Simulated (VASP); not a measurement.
# NaCl: kinetic-energy density

NaCl, Fm-3m (no. 225), 2 atoms in the cell. PBE; PAW potentials Cl, Na_pv (PBE set).

## Input

INCAR:
```
ALGO = Normal ; EDIFF = 1E-7
ENCUT = 520 ; ISIF = 2
ISMEAR = 0 ; LASPH = T
LCHARG = T ; LREAL = F
LTAU = T ; LWAVE = F
NELM = 100 ; PREC = Accurate
SIGMA = 0.02
```

KPOINTS:
```
k-points
0
Gamma
  7 7 7
```

POSCAR:
```
NaCl
1.0
    0.0000000000      2.7940632177      2.7940632177
    2.7940632177      0.0000000000      2.7940632177
    2.7940632177      2.7940632177      0.0000000000
Cl Na
1 1
Direct
    0.5000000000      0.5000000000      0.5000000000
    0.0000000000      0.0000000000      0.0000000000
```

Commands:
```
cat potpaw_PBE.64/Cl/POTCAR potpaw_PBE.64/Na_pv/POTCAR > POTCAR
mpirun -np 1 vasp_std > vasp.out
```

## Result

- Kinetic energy of the pseudo orbitals (eV): 249.48

VASP 6.6.1 took 7.7 s on 1 core (Intel Xeon Platinum 8488C (Sapphire Rapids)), a shared host.
